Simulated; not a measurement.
All numbers below come from DFT PBE, scalar-relativistic, plane waves, PAW, and for the lanthanide a 4f-in-core norm-conserving potential. All cells share a 630 eV cutoff and Γ-centred k meshes spaced about 0.3 Å⁻¹ or finer (0.25 for metals, 2π included). No spin polarisation.

All energies are static (0 K, no zero-point motion).

Compare these two cells of DyZn, each relaxed at this level.

A.

```xyz
2
Lattice="1.8052 1.0422 4.4184 -1.8052 1.0422 4.4184 0.0000 -2.0845 4.4184" Properties=species:S:1:pos:R:3 pbc="T T T"
Dy    0.0000    0.0000    6.6276
Zn    0.0000    0.0000    0.0000
```

B.

```xyz
4
Lattice="4.9774 0.0000 0.0000 -2.4887 4.3106 0.0000 0.0000 0.0000 4.5583" Properties=species:S:1:pos:R:3 pbc="T T T"
Dy    0.0000    2.8737    3.4187
Dy    2.4887    1.4369    1.1396
Zn    0.0000    0.0000    1.1396
Zn    0.0000    0.0000    3.4187
```

**Question.** Which form is favoured at zero pressure, and by what margin per atom?

**Answer.** A is lower, by 32 meV/atom. A has the CuPt (L1_1) type, space group R-3m (No. 166), 24.9 Å³/atom and no gap on its mesh; B has space group P6_3/mmc (No. 194), 24.5 Å³/atom and no gap. Counting all near atoms (those within 1.25 times the shortest distance at each site; a plus sign parts nearer from farther groups), A has Dy 6+6, Zn 6+6 and B has Dy 3, Zn 2. In A, around Dy lie 6 Zn at 3.04 Å and 6 Dy at 3.61 Å; Zn has 6 Dy at 3.04 Å and 6 Zn at 3.61 Å. In B, Dy is surrounded by 3 Zn at 2.87 Å, 6 Dy at 3.67 Å and 6 Zn at 3.67 Å; around Zn lie 2 Zn at 2.28 Å and 3 Dy at 2.87 Å. Both come from trial cells of a structure search, whose lowest cell (caesium chloride type, Pm-3m, 22.5 Å³/atom) lies 217 meV/atom below the lower of the two. The part of the Crystallography Open Database at hand lists DyZn in space group No. 123, which no cell shown has.

Cells relaxed within their symmetry can be saddle points. Some structure types and database cells were kept out of the candidates from the start, so a known form may be missing.

The lanthanide is trivalent by construction, without f bands, f moments or other valences.

Timing: 3 of the runs behind this (PBE cell relaxation; inputs of 2 to 4 atoms) took 28 s to 2.6 min of wall time each, on one thread of Arm Neoverse V1. Launch command: `dft run input.yaml --threads 1 --pin off --max-ram 2816MiB --backend cpu --events-out ev --progress --plain --runs-dir out`. The hosts were shared, so the times are rough. The program was a development build.
